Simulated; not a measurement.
An input:

```yaml
crystal:
  lattice:
    - [-1.9443099529, 1.9443099529, 1.9443099529]
    - [1.9443099529, -1.9443099529, 1.9443099529]
    - [1.9443099529, 1.9443099529, -1.9443099529]
  atoms:
    - { symbol: Bi, position: [0.0, 0.0, 0.0] }
hamiltonian:
  xc: lda
  pseudopotentials:
    kind: paw
    paw:
      Bi: "pseudopotentials/Bi.paw"
basis:
  ecutwfc: 420
  fft_grid_basis: typed
kpoints:
  mp_grid: { grid: [19, 19, 19], shift: [0, 0, 0] }
magnetization:
  spin_polarized: false
scf:
  occupations: { method: fermi_dirac, width: 0.1 }
```

Output

```
Warning: the record states the generating functional pbe (its physics header spells it `PBE`), which answers neither for hamiltonian.xc's functional nor for the lda family's — results may be inconsistent (PPs are generated against a specific XC)
Engine: dft, aarch64-unknown-linux-gnu
Pseudopotentials: kind: paw
Pseudopotential: Bi, paw, valence charge 15, recommended cutoff 420 eV (normal) 
Functional definition: SPW92
  exchange = slater_x
  correlation = pw_c
Crystal: 1 atoms, lattice volume = 29.401 Å³
Basis set: ecut = 420 eV, 603 PW (Γ)
Bands: 12, of which v1, the nominal top of the filled ones, is band 8 counted from 1 (7 counted from 0)
Symmetry: 48 space group operations
Space group: Im-3m (ITA 229), of the structure as read, at distance tolerance 3.1e-5 Å
k-points: 220 of 6859
Non-local potential: Bi, projectors of the file, l = 0: 2, l = 1: 2, l = 2: 2, l = 3: 2
PAW form: soft (Blöchl's): semilocal exchange-correlation on the pseudo side does not see the compensation charge
PAW frozen core: Bi, regenerated for the run's functional, and the local potential with it (the file was generated under x = pbe(κ = 0.804, μ = 0.2195149727645171), c = pbe(β = 0.06672455060314922))
PAW one-centre angular grid: Bi, 590 points (default); XC on 64 Gauss nodes
Initial density: superposition of atomic densities (neutral atoms: chi_scale 0, normalization atom), corrected by the library's trained network
Initial wavefunctions: pseudopotential atomic-orbital guess
Functional: x = slater, c = lda
SCF iter   1: F=—  HF=-12085.778043 eV  |F-HF|=—  |Δ(HF+E_count)|=         —  Δρ=3.21e-3  dr2=1.54e-3  ethr=1.77e-3  ⟨swp⟩=5.1  Hψ=15173  notcnv=0
SCF iter   2: F=—  HF=-12085.777285 eV  |F-HF|=—  |Δ(HF+E_count)|=   7.59e-4  Δρ=1.97e-3  dr2=5.95e-4  ethr=1.02e-5  ⟨swp⟩=2.5  Hψ=5775  notcnv=0
SCF iter   3: F=—  HF=-12085.777167 eV  |F-HF|=—  |Δ(HF+E_count)|=   1.18e-4  Δρ=4.69e-4  dr2=5.94e-5  ethr=3.97e-6  ⟨swp⟩=2.0  Hψ=3925  notcnv=0
SCF iter   4: F=—  HF=-12085.777158 eV  |F-HF|=—  |Δ(HF+E_count)|=   8.97e-6  Δρ=2.24e-4  dr2=1.73e-5  ethr=3.96e-7  ⟨swp⟩=3.0  Hψ=4398  notcnv=0
SCF iter   5: F=—  HF=-12085.777151 eV  |F-HF|=—  |Δ(HF+E_count)|=   6.77e-6  Δρ=5.32e-5  dr2=9.54e-7  ethr=1.15e-7  ⟨swp⟩=2.9  Hψ=4432  notcnv=0
SCF iter   6: F=-12085.777151 eV  HF=-12085.777151 eV  |F-HF|=7.37e-8  |Δ(HF+E_count)|=   3.98e-7  Δρ=1.71e-5  dr2=6.97e-8  ethr=6.67e-10  ⟨swp⟩=1.1  Hψ=8027  notcnv=0
SCF 1 converged in 6 iterations: F = -12085.777151 eV  dr2 = 6.97e-8
SCF converged after 6 iterations
Free energy (F): -12085.777151 eV
Harris-Foulkes:  -12085.777151 eV  (|F-HF|=7.37e-8)
Internal energy: -12085.758361 eV  (E = F + TS)
E sigma→0 (E₀):  -12085.767756 eV
Entropy (-TS):   -0.018789 eV (-18.789 meV/atom)
Fermi energy:    12.340763 eV
--- Per-component energies (eV) ---
  E_band       = -73.012204
  E_kinetic    = 303.907865
  E_local      = -1360.632064  (includes V_loc(G=0)·N_el)
  E_nonlocal   = 563.711641
  E_hartree    = 427.224360
  E_xc         = -151.180127
  E_vxc        = -145.506952  (∫ρ·V_xc dr)
  E_paw        = -10352.716406  (= ΣΔE_a)
  E_vpaw       = -288.930554  (= ΣTr[D̂ρ^β])
  E_aug_tail   = -0.000530  (compensation charges beyond the density's cutoff)
  E_ewald      = -1516.068216
  E_core_change = -0.004885  (= ΣΔE_core)
  E_smearing   = -0.018789  (= −TS)
  E_closure    = -0.000000  (closes the sum)
  Σ components = -12085.777151   (vs F -12085.777151, Δ=0.00e0)
```

The run behind this needed 2.4 s (wall time) on 2 threads (processor not recorded). The program was a development build.
